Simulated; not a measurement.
Molecular dynamics on a 2×2×1 supercell (16 atoms) of AlGaAs2 (ordering on zincblende), relaxed with r2SCAN. Forces come from PBEsol: constant energy and volume (NVE), velocities drawn at 200 K, steps of 3 fs. Classical nuclei, no spin polarisation; a few dozen steps show the first response, not equilibrium. The structure comes from a prototype and may be hypothetical.

```yaml
crystal:
  lattice:
    - [8.0310232542, 0.0, 0.0]
    - [0.0, 8.0310232542, 0.0]
    - [0.0, 0.0, 5.662303393]
  atoms:
    - { symbol: Al, position: [0.0, 0.0, 0.0] }
    - { symbol: As, position: [0.0, 0.25, 0.2492713591] }
    - { symbol: Ga, position: [0.25, 0.25, 0.5] }
    - { symbol: As, position: [0.25, 0.0, 0.7507286409] }
    - { symbol: Al, position: [0.0, 0.5, 0.0] }
    - { symbol: As, position: [0.0, 0.75, 0.2492713591] }
    - { symbol: Ga, position: [0.25, 0.75, 0.5] }
    - { symbol: As, position: [0.25, 0.5, 0.7507286409] }
    - { symbol: Al, position: [0.5, 0.0, 0.0] }
    - { symbol: As, position: [0.5, 0.25, 0.2492713591] }
    - { symbol: Ga, position: [0.75, 0.25, 0.5] }
    - { symbol: As, position: [0.75, 0.0, 0.7507286409] }
    - { symbol: Al, position: [0.5, 0.5, 0.0] }
    - { symbol: As, position: [0.5, 0.75, 0.2492713591] }
    - { symbol: Ga, position: [0.75, 0.75, 0.5] }
    - { symbol: As, position: [0.75, 0.5, 0.7507286409] }
kpoints:
  mp_grid: { grid: [2, 2, 2] }
hamiltonian:
  xc: pbesol
scf:
  occupations: { method: fermi_dirac, width: 0.02 }
md:
  ensemble: nve
  temperature: 200
  timestep: 3.0
  n_steps: 20
  initial_velocities: maxwell_boltzmann
  seed: 6918
```

Command: `dft run input.yaml --threads 4 --pin off --max-ram 3686MiB --backend cpu --events-out ev --progress --plain --runs-dir out`. It took 120 s on 4 threads of Arm Neoverse N1 (shared host), load about 0.7 per core; peak host memory 1.4 GiB.

**Question.** How do temperature and energy develop?

**Answer.** The temperature starts at 200 K, is lowest at step 10 (80 K, 30 fs) and ends at 104 K. The atoms start on their lattice sites with kinetic energy alone, so much of it first passes into potential energy. The conserved energy stays within 0.08 meV an atom. By the last step the atoms have moved 0.10 Å in the root mean square, the drift of the whole cell taken out, 0.19 Å at most.

| step | t (fs) | T (K) | free energy F from step 0 (meV/atom) | kinetic energy (meV/atom) | largest force (eV/Å) |
| --- | --- | --- | --- | --- | --- |
| 0 | 0 | 200 | 0.0 | 24.2 | 0.01 |
| 1 | 3 | 197 | 0.4 | 23.9 | 0.18 |
| 2 | 6 | 188 | 1.5 | 22.8 | 0.36 |
| 3 | 9 | 174 | 3.2 | 21.1 | 0.54 |
| 4 | 12 | 157 | 5.3 | 19.0 | 0.72 |
| 5 | 15 | 138 | 7.6 | 16.7 | 0.88 |
| 6 | 18 | 120 | 9.8 | 14.5 | 1.03 |
| 7 | 21 | 104 | 11.8 | 12.5 | 1.15 |
| 8 | 24 | 91 | 13.3 | 11.0 | 1.25 |
| 9 | 27 | 83 | 14.3 | 10.1 | 1.32 |
| 10 | 30 | 80 | 14.7 | 9.7 | 1.35 |
| 11 | 33 | 81 | 14.5 | 9.8 | 1.36 |
| 12 | 36 | 85 | 14.0 | 10.3 | 1.33 |
| 13 | 39 | 91 | 13.2 | 11.1 | 1.26 |
| 14 | 42 | 98 | 12.4 | 11.9 | 1.18 |
| 15 | 45 | 104 | 11.6 | 12.6 | 1.07 |
| 16 | 48 | 109 | 11.1 | 13.2 | 0.96 |
| 17 | 51 | 111 | 10.8 | 13.5 | 0.84 |
| 18 | 54 | 111 | 10.8 | 13.4 | 0.72 |
| 19 | 57 | 108 | 11.2 | 13.1 | 0.63 |
| 20 | 60 | 104 | 11.7 | 12.6 | 0.67 |

Positions (Å) and forces (eV/Å) at step 20:
```
Al   0.142   0.022  -0.003    -0.288   0.159  -0.416
As   0.036   2.014   1.444    -0.068   0.053  -0.115
Ga   2.024   1.932   2.887    -0.052   0.221  -0.117
As   2.141  -0.121   4.185    -0.378   0.258   0.420
Al  -0.036   4.068   0.074     0.172  -0.324  -0.253
As  -0.043   6.082   1.401    -0.099  -0.060   0.413
Ga   2.006   5.930   2.746    -0.210   0.149   0.043
As   1.930   4.003   4.222     0.099  -0.234   0.267
Al   4.039   0.019   0.064     0.343   0.044  -0.574
As   3.988   2.042   1.401    -0.032  -0.046   0.289
Ga   6.004   2.043   2.809     0.153   0.067   0.121
As   6.083   0.072   4.263    -0.081  -0.111   0.367
Al   3.940   4.005  -0.025     0.090   0.173  -0.220
As   3.986   6.019   1.365     0.411  -0.199   0.342
Ga   5.970   6.076   2.900     0.067  -0.153  -0.178
As   6.006   4.028   4.312    -0.127   0.003  -0.389
```
